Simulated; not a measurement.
Theory: DFT PBE, scalar-relativistic, plane waves, PAW. Settings: cutoff 420 eV, Γ-centred meshes spaced at most about 0.3 Å⁻¹, and about 0.25 Å⁻¹ or finer for metals (2π included), Gaussian smearing. No spin polarisation in the final relaxations.

Temperature and zero-point effects are left out.

Two relaxed structures of MgTeSe3:

A.

```yaml
crystal:
  lattice:
    - [5.02336, 0.00000, 0.00000]
    - [0.00000, 5.02336, 0.00000]
    - [0.00000, 0.00000, 5.02336]
  atoms:
    - { symbol: Mg, position: [0.50000, 0.50000, 0.50000] }
    - { symbol: Te, position: [0.00000, 0.00000, 0.00000] }
    - { symbol: Se, position: [0.00000, 0.50000, 0.50000] }
    - { symbol: Se, position: [0.50000, 0.50000, 0.00000] }
    - { symbol: Se, position: [0.50000, 0.00000, 0.50000] }
```

B.

```yaml
crystal:
  lattice:
    - [5.34153, 0.00000, 0.00000]
    - [0.00000, 5.34153, 0.00000]
    - [0.00000, 0.00000, 6.33202]
  atoms:
    - { symbol: Mg, position: [0.50000, 0.50000, 0.30962] }
    - { symbol: Te, position: [0.00000, 0.00000, 0.51709] }
    - { symbol: Se, position: [0.50000, 0.00000, 0.35679] }
    - { symbol: Se, position: [0.00000, 0.00000, 0.89767] }
    - { symbol: Se, position: [0.00000, 0.50000, 0.35679] }
```

**Question.** Which form is favoured at zero pressure, and by what margin per atom?

**Answer.** B is lower, by 0.40 eV/atom. A has the cubic perovskite type, space group Pm-3m (No. 221), 25.4 Å³/atom and no gap on its mesh; B has space group P4mm (No. 99), 36.1 Å³/atom and no gap. Counting Se atoms around Mg and Te (those within 1.25 times the shortest such distance or 1.15 times the sum of covalent radii, 1.27 where that leaves under three; a plus sign parts nearer from farther groups; the shortest distance is added where it exceeds 1.18 times the sum of covalent radii), A has Mg 6, Te 12 from 3.6 Å and B has Mg 4, Te 1+4. In A, Mg is surrounded by 6 Se at 2.51 Å; around Te lie 12 Se at 3.55 Å; Se has 2 Mg at 2.51 Å, 4 Te at 3.55 Å and 8 Se at 3.55 Å. In B, Mg is surrounded by 4 Se at 2.69 Å; Te is surrounded by 1 Se at 2.41 Å and 4 Se at 2.86 Å; Se on a site of symmetry 2mm is surrounded by 2 Mg at 2.69 Å and 2 Te at 2.86 Å; 1 more site not described. Both come from invented guesses.

No dispersion correction is applied, so the spacing and binding between layers, chains or molecules are poorly described (P4mm), and this can change margins and order among such cells. Spin–orbit coupling, which can matter for Te, is left out. Cells relaxed within their symmetry can be saddle points.

Time and hardware: of two of the runs behind this (PBE cell relaxation; inputs of 5 atoms), the shorter took 2.7 min of wall time and the longer 7.6 min, on one thread of Intel Xeon at 2.5 GHz (Skylake/Cascade Lake). Launch command: `dft run input.yaml --threads 1 --pin off --max-ram 2560MiB --backend cpu --events-out ev --progress --plain --runs-dir out`. The hosts were shared with other jobs. The program was a development build.
